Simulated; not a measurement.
**How far is this Ga4Sb3As from the hull?**

These are results of DFT PBE, scalar-relativistic, plane waves, PAW, not measurements. Settings: cutoff 420 eV, Γ-centred meshes spaced at most about 0.3 Å⁻¹, and about 0.25 Å⁻¹ or finer for metals (2π included), Gaussian smearing. No spin polarisation.

Energies over the elements count from the elements' standard structures at the same level, with no fitted energy shifts.

These are static total energies at zero pressure. The k mesh leaves some 4 meV/atom of noise in the energy of each metallic cell. These runs have no spin–orbit coupling, which can matter for Sb. The reference form of As is held partly by dispersion forces, which this level lacks.

The competitors are the elements and 8 reference phases of this chemical system (from databases or known types: Ga2SbAs, Ga3As, Ga3Sb, GaAs, GaSb, GaSb3, GaSbAs2, SbAs), relaxed at the same level; other known phases may be missing.

The candidate was reached from: Sb and As ordered on zinc blende sites.

```cif
data_structure
_symmetry_space_group_name_H-M 'Pmm2'
_symmetry_Int_Tables_number 25
_cell_length_a 4.3139
_cell_length_b 8.6289
_cell_length_c 6.0926
_cell_angle_alpha 90.000
_cell_angle_beta 90.000
_cell_angle_gamma 90.000
_cell_volume 226.79
loop_
_atom_site_label
_atom_site_type_symbol
_atom_site_symmetry_multiplicity
_atom_site_Wyckoff_symbol
_atom_site_fract_x
_atom_site_fract_y
_atom_site_fract_z
_atom_site_occupancy
Ga1 Ga 2 g 0.00000 0.76355 0.00855 1
Ga2 Ga 1 d 0.50000 0.50000 0.50796 1
Ga3 Ga 1 c 0.50000 0.00000 0.47595 1
Sb1 Sb 2 h 0.50000 0.75729 0.74984 1
Sb2 Sb 1 b 0.00000 0.50000 0.24987 1
As1 As 1 a 0.00000 0.00000 0.24946 1
```

The lowest competing mixture at this composition:

| phase | space group | source | share of atoms | ΔE_f (eV/atom) |
| --- | --- | --- | --- | --- |
| GaAs | F-43m (No. 216) | COD | 0.2500 | -0.352 |
| GaSb | F-43m (No. 216) | COD | 0.7500 | -0.166 |

Question: What are the hull's energy here, the candidate's formation energy and its margin?

Answer: The hull lies at -0.212 eV/atom, the weighted sum of the last column. The candidate has -0.197 eV/atom, which is 15 meV/atom above it (16 meV/atom from unrounded values). The candidate matches no cell in the subsets of the Crystallography Open Database and the Materials Project at hand. Such a margin is small enough for a metastable phase. Checks: phonons real on a 2×1×1 q mesh, imaginary between its points (to 9i cm⁻¹, which can come from the interpolation).
